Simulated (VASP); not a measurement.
# TiS (P-6m2) in VASP: notebook

The runs below take TiS through single point, with r2SCAN.

Everything below comes from runs of VASP 6.6.1. Logs are shortened: lines on timing, memory, paths and dates and some standing lists are left out, and cuts for length are marked.

## 1. The structure

Symmetry: P-6m2, No. 187, hexagonal system. Conventional cell: a = 3.609 Å, b = 3.609 Å, c = 3.522 Å, α = 90.00°, β = 90.00°, γ = 120.00°. Ti (site symmetry -6m2) has 6 S at 2.73 Å as nearest neighbours. S (site symmetry -6m2) has 6 Ti at 2.73 Å as nearest neighbours.

The cell comes from a database or a generator and needn't be the stable form of this composition.

## 2. Single point, r2SCAN, collinear spin, zero start

The input, INCAR:

```
SYSTEM = TiS
PREC     = Accurate       ! precision mode
ENCUT    = 520            ! plane-wave cutoff, eV
EDIFF    = 1E-6           ! SCF threshold, eV
ISMEAR   = 0              ! smearing method
SIGMA    = 0.05           ! smearing width, eV
LREAL    = .False.        ! projectors in reciprocal space
LASPH    = .True.         ! aspherical terms in the spheres
NELM     = 80             ! most SCF steps
ALGO     = Normal         ! electronic algorithm
ISIF     = 2              ! what is computed and relaxed
LWAVE    = .False.        ! write WAVECAR
LCHARG   = .False.        ! write CHGCAR
ISPIN    = 2              ! spin polarisation
MAGMOM   = 0 0            ! initial moments
LORBIT   = 11             ! projections on sites
LMAXMIX  = 4              ! l up to which the mixer works
METAGGA  = R2SCAN         ! meta-GGA
LMIXTAU  = .True.       
NBANDS   = 20             ! bands
```

The input, KPOINTS:

```
regular mesh
0
Gamma
  6 6 5
  0 0 0
```

The input, POSCAR:

```
TiS
1.0
    3.6086577700      0.0000000000      0.0000000000
   -1.8043288800      3.1251893000      0.0000000000
    0.0000000000      0.0000000000      3.5218711900
Ti S
1 1
Direct
    0.0000000000      0.0000000000      0.0000000000
    0.6666666667      0.3333333333      0.5000000000
```

Potentials or basis: VASP PAW PBE potentials, release 64 (Ti_sv, S).

Command:

```console
> cat potpaw_PBE.64/Ti_sv/POTCAR potpaw_PBE.64/S/POTCAR > POTCAR
> mpirun -np 1 vasp_std > vasp.out
```

OUTCAR:

```text
SYSTEM = TiS
   PREC = Accurate
   ENCUT = 520
   EDIFF = 1E-6
   ISMEAR = 0
   LREAL = .False.
   LASPH = .True.
   NELM = 80
   ISIF = 2
   ISPIN = 2
   LORBIT = 11
   METAGGA = R2SCAN

 ion  position               nearest neighbor table
   1  0.000  0.000  0.000-   2 2.73   2 2.73   2 2.73   2 2.73   2 2.73   2 2.73
   2  0.667  0.333  0.500-   1 2.73   1 2.73   1 2.73   1 2.73   1 2.73   1 2.73

  LATTYP: Found a hexagonal cell.
 ALAT       =     3.6086577700
 C/A-ratio  =     0.9759504543

  Lattice vectors:

 A1 = (   3.6086577700,   0.0000000000,   0.0000000000)
 A2 = (  -1.8043288800,   3.1251893000,   0.0000000000)
 A3 = (   0.0000000000,   0.0000000000,   3.5218711900)

Analysis of symmetry for initial positions (statically):
=====================================================================
 Subroutine PRICEL returns:
 Original cell was already a primitive cell.

 Routine SETGRP: Setting up the symmetry group for a
 hexagonal supercell.

 Subroutine GETGRP returns: Found 12 space group operations
 (whereof 12 operations were pure point group operations)
 out of a pool of 24 trial point group operations.

The static configuration has the point symmetry D_3h.

Analysis of symmetry for dynamics (positions and initial velocities):
=====================================================================
 Subroutine PRICEL returns:
 Original cell was already a primitive cell.

 Routine SETGRP: Setting up the symmetry group for a
 hexagonal supercell.

 Subroutine GETGRP returns: Found 12 space group operations
 (whereof 12 operations were pure point group operations)
 out of a pool of 24 trial point group operations.

The dynamic configuration has the point symmetry D_3h.

Analysis of structural, dynamic, and magnetic symmetry:
=====================================================================
 Subroutine PRICEL returns:
 Original cell was already a primitive cell.

 Routine SETGRP: Setting up the symmetry group for a
 hexagonal supercell.

 Subroutine GETGRP returns: Found 12 space group operations
 (whereof 12 operations were pure point group operations)
 out of a pool of 24 trial point group operations.

The overall configuration has the point symmetry D_3h.

 Subroutine INISYM returns: Found 12 space group operations
 (whereof 12 operations are pure point group operations),
 and found     1 'primitive' translations

----------------------------------------------------------------------------------------

                                     Primitive cell

  volume of cell :      39.7187

  direct lattice vectors                    reciprocal lattice vectors
     3.608657770  0.000000000  0.000000000     0.277111343  0.159990308  0.000000000
    -1.804328880  3.125189300  0.000000000     0.000000000  0.319980617  0.000000000
     0.000000000  0.000000000  3.521871190     0.000000000  0.000000000  0.283939970

  length of vectors
     3.608657770  3.608657765  3.521871190     0.319980616  0.319980617  0.283939970

  position of ions in fractional coordinates (direct lattice)
     0.000000000  0.000000000  0.000000000
     0.666666667  0.333333333  0.500000000

  ion indices of the primitive-cell ions
   primitive index   ion index
                 1           1
                 2           2

----------------------------------------------------------------------------------------

 KPOINTS: regular mesh

Automatic generation of k-mesh.
 Grid dimensions read from file:
 generate k-points for:    6    6    5

 Generating k-lattice:

  Cartesian coordinates                     Fractional coordinates (reciprocal lattice)
     0.046185224  0.026665051  0.000000000     0.166666667  0.000000000  0.000000000
     0.000000000  0.053330103  0.000000000     0.000000000  0.166666667  0.000000000
     0.000000000  0.000000000  0.056787994     0.000000000  0.000000000  0.200000000

  Length of vectors
     0.053330103  0.053330103  0.056787994

  Shift w.r.t. Gamma in fractional coordinates (k-lattice)
     0.000000000  0.000000000  0.000000000

 Subroutine IBZKPT returns following result:
 ===========================================

 Found     21 irreducible k-points:

 Following reciprocal coordinates:
            Coordinates               Weight
  0.000000  0.000000  0.000000      1.000000
  0.166667  0.000000  0.000000      6.000000
  0.333333  0.000000  0.000000      6.000000
  0.500000  0.000000  0.000000      3.000000
  0.166667  0.166667  0.000000      6.000000
  0.333333  0.166667  0.000000     12.000000
[... 13 lines left out ...]
  0.333333  0.166667  0.400000     24.000000
  0.333333  0.333333  0.400000      4.000000
   k-points           NKPTS =     21   k-points in BZ     NKDIM =     21   number of bands    NBANDS=     20
   number of dos      NEDOS =    301   number of ions     NIONS =      2
   total plane-waves  NPLWV =  21952
   dimension x,y,z NGX =    28 NGY =   28 NGZ =   28
   dimension x,y,z NGXF=    56 NGYF=   56 NGZF=   56
   ions per type =               1   1
   NGX,Y,Z   is equivalent  to a cutoff of  12.90, 12.90, 13.22 a.u.
   NGXF,Y,Z  is equivalent  to a cutoff of  25.80, 25.80, 26.43 a.u.
 SYSTEM =  TiS
   PREC   = accura    normal or accurate (medium, high low for compatibility)
   ISTART =      0    job   : 0-new  1-cont  2-samecut
   ICHARG =      2    charge: 1-file 2-atom 10-const
   ISPIN  =      2    spin polarized calculation?
   LNONCOLLINEAR =      F non collinear calculations
   LSORBIT =      F    spin-orbit coupling
   LASPH  =      T    aspherical Exc in radial PAW
   ENCUT  =  520.0 eV  38.22 Ry    6.18 a.u.   6.71  6.71  6.55*2*pi/ulx,y,z
   NELM   =     80;   NELMIN=  2; NELMDL= -5     # of ELM steps
   EDIFF  = 0.1E-05   stopping-criterion for ELM
   LREAL  =      F    real-space projection
   EDIFFG = 0.1E-04   stopping-criterion for IOM
   NSW    =      0    number of steps for IOM
   IBRION =     -1    ionic relax: 0-MD 1-quasi-New 2-CG
   NFREE  =      0    steps in history (QN), initial steepest desc. (CG)
   ISIF   =      2    stress and relaxation
   ISYM   =      2    0-nonsym 1-usesym 2-fastsym
   POTIM  = 0.5000    time-step for ionic-motion
   TEBEG  =    0.0;   TEEND  =   0.0 temperature during run
   PSTRESS=    0.0 pullay stress
   NELECT =      18.0000    total number of electrons
   NUPDOWN=      -1.0000    fix difference up-down
   EMIN   =  10.00;   EMAX   =-10.00  energy-range for DOS
   EFERMI =   0.00;   METHOD = LEGACY
   ISMEAR =     0;   SIGMA  =   0.05  broadening in eV -4-tet -1-fermi 0-gaus
   EFERMI_NEDOS =   21; number of points for ismear=-14 and -15
   IALGO  =     38    algorithm
   IMIX   =      4    mixing-type and parameters
     AMIX     =   0.40;   BMIX     =  1.00
     AMIX_MAG =   1.60;   BMIX_MAG =  1.00
  volume/ion in A,a.u.               =      19.86       134.02
  Fermi-wavevector in a.u.,A,eV,Ry     =   1.257478  2.376289 21.514235  1.581252
  Thomas-Fermi vector in A             =   2.391135
   LORBIT       =     11    0 simple, 1 ext, 2 COOP (PROOUT), +10 PAW based schemes
   METAGGA = R2SCAN    functional components
   LHFCALC =     F    Hartree Fock is set to
   AEXX    =    0.0000 exact exchange contribution
   IVDW    =     0    specifies the selected vdW correction
   LEPSILON=     F    determine dielectric tensor
   LRPA    =     F    only Hartree local field effects (RPA)
 spin polarized calculation
 Gauss-broadening in eV      SIGMA  =   0.05
  energy-cutoff  :      520.00
  volume of cell :       39.72
 maximum number of plane-waves:      1083
 NGX is ok and might be reduce to    28
   NGX = 13   NGY = 13   NGZ = 13

 number of electron      17.9999996 magnetization       0.0000000

 number of electron      17.9999996 magnetization      -0.0000000

 Free energy of the ion-electron system (eV)
  ---------------------------------------------------
  ext. energy  EPLUGINS =         0.00000000
  ---------------------------------------------------
  free energy    TOTEN  =       -23.34891065 eV

  energy without entropy =      -23.34890289  energy(sigma->0) =      -23.34890677

 E-fermi :   6.8137     XC(G=0): -10.9288

 val. band max:        6.7004752282   @ k =   0.0000   0.0000   0.4000
 cond. band min:       6.9386292196   @ k =   0.1667   0.0000   0.4000
 fundamental gap:      0.2381539914
 Fermi energy:         6.8137056176

 spin component 1

 k-point     1 :       0.0000    0.0000    0.0000
  band No.  band energies     occupation
      1     -53.6149      1.00000
      2     -28.8493      1.00000
      3     -28.7308      1.00000
      4     -28.7308      1.00000
      5      -8.3183      1.00000
      6       3.6783      1.00000
[... 12 lines left out ...]
     19      19.9185      0.00000
     20      20.1129      0.00000
[... 438 lines left out ...]
 k-point    21 :       0.3333    0.3333    0.4000
  band No.  band energies     occupation
      1     -53.6061      1.00000
      2     -28.8878      1.00000
      3     -28.7686      1.00000
      4     -28.7652      1.00000
      5      -6.8653      1.00000
      6       1.4016      1.00000
[... 12 lines left out ...]
     19      20.8499      0.00000
     20      23.3289      0.00000
 Fermi energy:         6.8137056176

 spin component 2

 k-point     1 :       0.0000    0.0000    0.0000
  band No.  band energies     occupation
      1     -53.6149      1.00000
      2     -28.8493      1.00000
      3     -28.7308      1.00000
      4     -28.7308      1.00000
      5      -8.3183      1.00000
      6       3.6783      1.00000
[... 12 lines left out ...]
     19      19.9185      0.00000
     20      20.1129      0.00000
[... 438 lines left out ...]
 k-point    21 :       0.3333    0.3333    0.4000
  band No.  band energies     occupation
      1     -53.6061      1.00000
      2     -28.8878      1.00000
      3     -28.7686      1.00000
      4     -28.7652      1.00000
      5      -6.8653      1.00000
      6       1.4016      1.00000
[... 12 lines left out ...]
     19      20.8499      0.00000
     20      23.3289      0.00000

------------------------ aborting loop because EDIFF is reached ----------------------------------------

  FORCE on cell =-STRESS in cart. coord.  units (eV):
  Direction    XX          YY          ZZ          XY          YZ          ZX
  --------------------------------------------------------------------------------------
  -------------------------------------------------------------------------------------
  Total       -5.2939674     -5.2939674     -6.3496729     -0.0000000      0.0000000      0.0000000
  in kB     -213.5484164   -213.5484160   -256.1335322     -0.0000003      0.0000000      0.0000000
  external PRESSURE =    -227.7434549 kB  Pullay stress =       0.0000000 kB

 VOLUME and BASIS-vectors are now :
 -----------------------------------------------------------------------------
  energy-cutoff  :      520.00
  volume of cell :       39.72
      direct lattice vectors                 reciprocal lattice vectors
     3.608657770  0.000000000  0.000000000     0.277111343  0.159990308  0.000000000
    -1.804328880  3.125189300  0.000000000     0.000000000  0.319980617  0.000000000
     0.000000000  0.000000000  3.521871190     0.000000000  0.000000000  0.283939970

 POSITION                                       TOTAL-FORCE (eV/Angst)
 -----------------------------------------------------------------------------------
      0.00000      0.00000      0.00000         0.000000      0.000000      0.000000
      1.80433      1.04173      1.76094        -0.000000      0.000000      0.000000
 -----------------------------------------------------------------------------------
    total drift:                               -0.000000      0.000000      0.000000

  FREE ENERGIE OF THE ION-ELECTRON SYSTEM (eV)
  ---------------------------------------------------
  free  energy   TOTEN  =       -23.3489106465 eV

  energy  without entropy=      -23.3489028929  energy(sigma->0) =      -23.34890677

 total charge

# of ion       s       p       d       tot
------------------------------------------
    1        2.110   6.054   1.782   9.946
    2        1.307   2.379   0.000   3.686
--------------------------------------------------
tot          3.417   8.433   1.782  13.632

 magnetization (x)

# of ion       s       p       d       tot
------------------------------------------
    1        0.000   0.000  -0.000  -0.000
    2        0.000   0.000   0.000   0.000
--------------------------------------------------
tot          0.000   0.000  -0.000   0.000
```

Run time: 65 s. Hardware: 1 thread of Intel Xeon 6975P-C (Granite Rapids), shared host; peak memory 0.19 GiB.

What came out:

```
Free energy                                           : -23.3489 eV
Pressure                                              : -22.8 GPa
Band gap on the k mesh                                : none (metal or under the smearing width)
Net moment                                            : 0.00 μB per cell
Valence electrons inside the program's atomic spheres : Ti 9.95; S 3.69
```

Stress tensor (GPa, compression positive):
```
-21.35   0.00   0.00
  0.00 -21.35   0.00
  0.00   0.00 -25.61
```

Levels at points of the mesh, in eV from the Fermi level:
Spin up:
| k point | band 6 | band 7 | band 8 | band 9 | band 10 | band 11 | band 12 | band 13 |
| --- | --- | --- | --- | --- | --- | --- | --- | --- |
| (0.00, 0.00, 0.00) | -3.14 | -3.14 | -3.01 | -1.59 | 0.85 | 0.85 | 1.50 | 1.50 |
| (0.50, 0.00, 0.00) | -6.50 | -3.46 | -3.23 | -1.29 | 0.58 | 1.16 | 1.26 | 2.10 |
Spin down:
| k point | band 6 | band 7 | band 8 | band 9 | band 10 | band 11 | band 12 | band 13 |
| --- | --- | --- | --- | --- | --- | --- | --- | --- |
| (0.00, 0.00, 0.00) | -3.14 | -3.14 | -3.01 | -1.59 | 0.85 | 0.85 | 1.50 | 1.50 |
| (0.50, 0.00, 0.00) | -6.50 | -3.46 | -3.23 | -1.29 | 0.58 | 1.16 | 1.26 | 2.10 |

Caveat: so large a pressure means that the cell lies far from this level's equilibrium, or that cutoff or potentials fall short; the potentials were made for another functional, which shifts forces and pressure.

## 3. Single point, r2SCAN, collinear spin, random start

The input, INCAR:

```
PREC = Accurate
ENCUT = 520
EDIFF = 1E-6
ISMEAR = 0
SIGMA = 0.05
LREAL = False
LASPH = True
NELM = 80
ALGO = Normal
ISIF = 2
LWAVE = False
LCHARG = True
ISPIN = 2
MAGMOM = -0.65 0
LORBIT = 11
LMAXMIX = 4
METAGGA = R2SCAN
LMIXTAU = True
LELF = True
LVHAR = True
NBANDS = 20
```

The input, KPOINTS:

```
regular mesh
0
Gamma
  6 6 5
```

POSCAR is that of step 2.

Potentials or basis: VASP PAW PBE potentials, release 64 (Ti_sv, S).

Command:

```console
> cat potpaw_PBE.64/Ti_sv/POTCAR potpaw_PBE.64/S/POTCAR > POTCAR
> mpirun -np 1 vasp_std > vasp.out
```

Run time: 64 s. Hardware: 1 thread of Intel Xeon 6975P-C (Granite Rapids), shared host; peak memory 0.2 GiB.

Results (log left out):

```
Free energy                                           : -23.3489 eV
Pressure                                              : -22.8 GPa
Band gap on the k mesh                                : none (metal or under the smearing width)
Net moment                                            : 0.00 μB per cell
Valence electrons inside the program's atomic spheres : Ti 9.95; S 3.69
```

Stress tensor (GPa, compression positive):
```
-21.36   0.00   0.00
  0.00 -21.36   0.00
  0.00   0.00 -25.62
```

Levels at points of the mesh, in eV from the Fermi level:
Spin up:
| k point | band 7 | band 8 | band 9 | band 10 | band 11 | band 12 |
| --- | --- | --- | --- | --- | --- | --- |
| (0.00, 0.00, 0.00) | -3.14 | -3.01 | -1.59 | 0.85 | 0.85 | 1.50 |
| (0.50, 0.00, 0.00) | -3.46 | -3.23 | -1.29 | 0.58 | 1.16 | 1.26 |
Spin down:
| k point | band 6 | band 7 | band 8 | band 9 | band 10 | band 11 | band 12 | band 13 |
| --- | --- | --- | --- | --- | --- | --- | --- | --- |
| (0.00, 0.00, 0.00) | -3.14 | -3.14 | -3.01 | -1.59 | 0.85 | 0.85 | 1.50 | 1.50 |
| (0.50, 0.00, 0.00) | -6.50 | -3.46 | -3.23 | -1.29 | 0.58 | 1.16 | 1.26 | 2.10 |

Caveat: so large a pressure means that the cell lies far from this level's equilibrium, or that cutoff or potentials fall short; the potentials were made for another functional, which shifts forces and pressure.

(Continued in part 2 of 2.)
